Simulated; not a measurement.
Runs of the program on TiTe. The structure is cubic, space group Pm-3m (No. 221). Conventional cell: a = 3.631 Å, b = 3.631 Å, c = 3.631 Å, α = 90.00°, β = 90.00°, γ = 90.00°. Ti (site symmetry m-3m) has 8 Te at 3.14 Å as nearest neighbours. Around Te (site symmetry m-3m) lie 8 Ti at 3.14 Å. The cell comes from a database or a generator and needn't be the stable form of this composition.

```tsv
task	level	potentials or basis	k mesh	cutoff (eV)	smearing	phonons	basis error allowed	mesh quality	gap on the mesh (eV)	pressure (GPa)
single point	PBE	all-electron LAPW, scalar-relativistic	4 × 4 × 4	168	fermi-dirac 0.04 eV	-	0.002 eV/atom	coarse	none	(a)
phonons	PBE	all-electron LAPW, scalar-relativistic	7 × 7 × 7	180	fermi-dirac 0.05 eV	-	0.002 eV/atom	not flagged	none	-
elastic constants	PBE	all-electron LAPW, scalar-relativistic	5 × 5 × 5	180	fermi-dirac 0.05 eV	-	0.002 eV/atom	coarse	none	-11.1
phonons	PBEsol	all-electron PAW datasets made for the crystal	7 × 7 × 7	270	fermi-dirac 0.05 eV	method dfpt	-	not flagged	none	-
```

Alike in all rows: no spin polarisation; cell as given.

**Question.** Estimate the missing entries.

**Answer.** (a) -11.4.

Caveats: some runs use coarse meshes; a metal's response needs a denser mesh (some runs); the k mesh is thin for a metal, which can move the energy by tens of meV per atom (some runs); the cell is more than 3 GPa from zero pressure, which shifts response properties (some runs); elastic constants of metals need much finer meshes, so these are rough (some runs); some modes are imaginary (some runs); the program warned that the printed levels may be off, so bands, gaps and densities of states are rough (some runs).

A k mesh can miss the band edges, and the runs leave out spin-orbit coupling on Te.

A gap of «none» marks a metal or a gap under the smearing width.

The runs don't all hold the same shells in valence.

Wall time of the runs: PBE single point (2 atoms), 3.3 s; PBE elastic-constant run (2 atoms), 24 s; PBE phonon run, 28 s; PBEsol phonon run, 46 s. They ran on one thread of Arm Neoverse V1. Launch command: `dft run input.yaml --threads 1 --pin off --max-ram 3072MiB --backend cpu --events-out ev --progress --plain --runs-dir out`. Each time covers all that its run computed. The hosts were shared, and the program was a development build.
